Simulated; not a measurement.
**ZnNi₂O₅: a first pass over candidate cells**

These are results of DFT PBE, scalar-relativistic, plane waves, PAW, not measurements. The screen uses 420 eV, coarse Γ-centred meshes (up to 0.6 Å⁻¹ on the start cell), Gaussian smearing of 0.15 eV, tolerances of 0.08 eV/Å and 0.8 GPa and 16 steps at most, with the symmetry of each start kept. Magnetic atoms start with parallel moments. Energies are free energies per atom, good to about 0.1 eV/atom between metallic cells, end volumes are rough, and groups of ends are read at 0.1 Å.

The candidates are structure types from databases with the species swapped, cells proposed by chemical analogy and random cells on Wyckoff sites, with guessed sizes. Not shown: 3 further candidates, unfinished, in doubt or set aside.

| # | made from | sites | V start (Å³/atom) |
| --- | --- | --- | --- |
| 1 | random sites (P4/mmm) | Zn 1a; Ni 1c, 1d; O 2g, 2e, 1b | 10.9 |
| 2 | proposed by analogy (Cmcm) | Zn 4c; Ni 8f; O 8f, 8f, 4c | 9.6 |
| 3 | proposed by analogy (P3m1) | Zn 1a; Ni 1c, 1c; O 1b, 1a, 1c, 1b, 1a | 10.2 |
| 4 | random sites (P4/mmm) | Zn 1b; Ni 1d, 1c; O 4o, 1a | 11.0 |
| 5 | Al5CuMo2 cell (P4/mmm) | Zn 1b; Ni 1a, 1d; O 4i, 1c | 9.3 |
| 6 | proposed by analogy (Cmcm) | Zn 4c; Ni 8f; O 8f, 4c, 8f | 10.8 |
| 7 | random sites (P6/mmm) | Zn 1a; Ni 2c; O 2e, 3g | 11.5 |
| 8 | random sites (P4/mmm) | Zn 1a; Ni 1d, 1c; O 2e, 1b, 2h | 11.9 |
| 9 | random sites (P6/mmm) | Zn 1b; Ni 2d; O 3g, 2c | 11.9 |
| 10 | Cs2MnF5 cell (P4/mmm) | Zn 1a; Ni 2e; O 4j, 1b | 9.8 |
| 11 | random sites (P4/mmm) | Zn 1b; Ni 1a, 1d; O 4j, 1c | 10.8 |
| 12 | random sites (F-43m) | Zn 4c; Ni 4b, 4a; O 16e, 4d | 10.0 |

Question: Which candidates end lowest after the short relaxation, and how do the others rank?

Answer: The lowest end has space group Cmcm (No. 63) and 10.6 Å³/atom; only candidate 2 reaches it. The lowest start before relaxing, candidate 3, ends close behind. 1 other end lies within 0.1 eV/atom of it, so the top isn't resolved yet.

```csv
#,E start (eV/atom),E end (eV/atom),end group,V end (Å³/atom),finished,same end as
2,0.14,0.00,Cmcm,10.6,yes,-
3,0.05,0.01,P3m1,11.4,yes,-
6,0.54,0.20,Cmcm,12.4,yes,-
9,2.27,0.86,P6/mmm,15.4,yes,-
8,0.93,0.89,P4/mmm,12.5,yes,-
5,1.41,1.01,P4/mmm,9.3,yes,-
10,3.24,1.21,P4/mmm,10.7,yes,-
12,3.27,1.28,F-43m,17.1,yes,-
4,3.56,1.33,P4/mmm,13.8,yes,-
1,1.91,1.34,P4/mmm,16.1,yes,-
11,3.48,1.43,P4/mmm,16.8,stopped early,-
7,2.58,2.03,P6/mmm,15.4,yes,-
```

Energies count from the lowest end; groups are read at 0.1 Å. Cells stopped early, at the step cap or the time limit, are upper bounds. Ends are matched loosely, so a merged end can be a slightly distorted copy, and ends listed apart can be strained forms of one structure.

Weakly bound directions are ill-defined at this level, which has no dispersion term (P3m1), and this can change margins and order among such cells. No Hubbard U is applied to the 3d shell of Ni. Other magnetic orders may lie lower. The runs shown took about 18 CPU minutes on Intel(R) Xeon(R) 6975P-C (Granite Rapids), a shared host. Some candidate types were left out of the draw beforehand, so a known form may be missing.
